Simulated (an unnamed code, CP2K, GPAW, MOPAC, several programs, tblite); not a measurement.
## CdBr2 (fluorite) from semi-empirical methods to plane-wave DFT

CdBr2 in the fluorite structure, relaxed with r2SCAN in the unnamed code, was computed with several methods. Space group Fm-3m (No. 225), cubic; conventional cell a = 6.941 Å, 27.86 Å³ an atom. Cd is surrounded by 8 Br at 3.01 Å; Br is surrounded by 4 Cd at 3.01 Å. Spin-unpolarised throughout. Whether this structure exists isn't addressed.

```
Cd Br
1.0
     0.00000    3.47043    3.47043
     3.47043    0.00000    3.47043
     3.47043    3.47043    0.00000
Cd Br
1 2
Direct
  0.00000 0.00000 0.00000
  0.25000 0.25000 0.25000
  0.75000 0.75000 0.75000
```

Gaps and times are for a single point on this cell; volume and bulk modulus come from each method's own relaxation or energy curve at fixed shape. Times are rough, from shared hosts (Arm Neoverse V1), and each method has its own mesh and cell size. A dagger marks a closed or tiny gap in a crystal that DFT finds insulating: a failure of the method or a wrong SCF state. A star marks a curve whose lowest point is an end point. PM6 (MOPAC), PM7 (MOPAC), GFN1-xTB (tblite), GFN2-xTB (tblite) treat a cluster of cells at its zone centre, which samples few k points: where these miss a band edge, the gap comes out too large for that reason alone. Gaps from k meshes are read at a limited set of points (mesh, symmetry points, PBE's band edges), so each method's own least gap may be somewhat smaller. xTB and the PM methods were fitted mostly to molecules, and can miss a solid's gap by electronvolts. Minimal bases can be far off for gaps. GLLB-SC's gap includes the derivative discontinuity. d marks a direct gap, i an indirect one (no mark: not told apart), a dash a value that wasn't computed or didn't pass its checks.

| method | kind | gap (eV) | own volume (Å³/atom) | bulk modulus (GPa) | atoms computed | processor time |
| --- | --- | --- | --- | --- | --- | --- |
| light PBE (260 eV and a coarse mesh) | light plane-wave | 0.28 i | – | – | 3 | 0.81 s |
| PBE | semilocal | 0.31 i | 28.70 | 39 | 3 | 2.5 s |
| PBE/single zeta (GPAW) | small basis | 0.19 i | – | – | 3 | – |
| GFN1-xTB (tblite) | tight binding | 0.00† | 28.26 | 40 | 96 | – |
| r2SCAN | semilocal | 0.93 i | 27.86 | 45 | 3 | 6.2 s |
| PBE/SZV (CP2K) | small basis | 0.08 i | 30.89* | 36* | 3 | – |
| GFN2-xTB (tblite) | tight binding | 3.34 | 29.85 | 39 | 96 | – |
| PM7 (MOPAC) | semi-empirical | 5.87 | 26.27 | 96 | 96 | – |
| PBE/DZVP (CP2K) | small basis | 0.35 i | 29.20 | 38 | 3 | – |
| GLLB-SC (GPAW) | model potential | 1.34 | – | – | 3 | – |
| PM6 (MOPAC) | semi-empirical | 2.02 | – | – | 96 | – |

Against r2SCAN (0.93 eV) and with closed or daggered gaps left aside, the nearest gap at the points sampled is that of GLLB-SC (GPAW) (+0.41 eV) and the farthest that of PM7 (MOPAC) (+4.94 eV). r2SCAN is only a yardstick of convenience: semilocal gaps usually lie below measured ones, which GLLB-SC and hybrids aim to mend.

Volumes against r2SCAN's: PBE +3.0 %, GFN1-xTB (tblite) +1.4 %, GFN2-xTB (tblite) +7.1 %, PM7 (MOPAC) -5.7 %, PBE/DZVP (CP2K) +4.8 %.

Spin-orbit coupling is left out.
